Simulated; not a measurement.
Relaxed sheet of GeSO (a trial structure of the 1H type), cell area A = 8.323 Å²:

```
CELL_PARAMETERS angstrom
3.10005 0.00000 0.00000
-1.55003 2.68472 0.00000
0.00000 0.00000 32.00000
ATOMIC_POSITIONS crystal
Ge 0.00000 0.00000 0.50568
O 0.33333 0.66667 0.53881
S 0.33333 0.66667 0.45551
```

The calculation used DFT PBE+D3(BJ), scalar-relativistic, plane waves, PAW. Cutoff 420 eV; k points 15×15×1 on the computed 3-atom cell (Γ-centred); Gaussian smearing, width 0.10 eV; no spin polarisation. No periodic images along c.

Under biaxial strain, atoms relaxed, stress positive in compression; ΔE is the free energy at this smearing, of which the stress is the derivative:

| strain (%) | σxx (N/m) | σyy (N/m) | ΔE (meV/cell) | thickness (Å) |
| --- | --- | --- | --- | --- |
| -2 | 3.326 | 3.326 | 34.23 | 2.687 |
| +2 | -3.029 | -3.029 | 32.81 | 2.658 |

Question: Which in-plane elastic constants follow from the stresses?

Answer: With εxx = εyy = ε the tension along x is (C11 + C12)ε. The central difference gives C11 + C12 = (3.326 − (-3.029))/0.04 = 158.9 N/m and C22 + C12 = 158.9 N/m. The layer modulus for a change of area, (C11 + C22 + 2C12)/4, is 79.4 N/m.

Question: Do the energies agree?

Answer: The second difference [ΔE(−ε) + ΔE(+ε)]/(A·ε²) = (34.23 + 32.81) meV/(8.323 Å² × 0.0004) × 16.02 N/m per eV/Å² = 322.6 N/m should equal C11 + C22 + 2C12 = 317.8 N/m; they differ by 1.5 %, so the two routes agree. The stress in compression and in tension differ in size because of the third-order constants.

Question: The unstrained thickness between the outer atoms is 2.666 Å. How does it respond?

Answer: d ln t/dε = (2.658 − 2.687)/(2.666 × 0.04) = -0.27: the sheet thins as it is stretched, as its bonds turn towards the plane.

Wall time of the runs with 3 atoms in the input, where recorded: PBE+D3(BJ) relaxation (5 runs), 48 s to 2 min each; PBE+D3(BJ) cell relaxation, 78 s. They ran on one thread (processor not recorded). Launch command: `dft run input.yaml --threads 1 --pin off --max-ram 3072MiB --backend cpu --events-out ev --progress --plain --runs-dir out`. This isn't a like-for-like benchmark. The program was a development build.
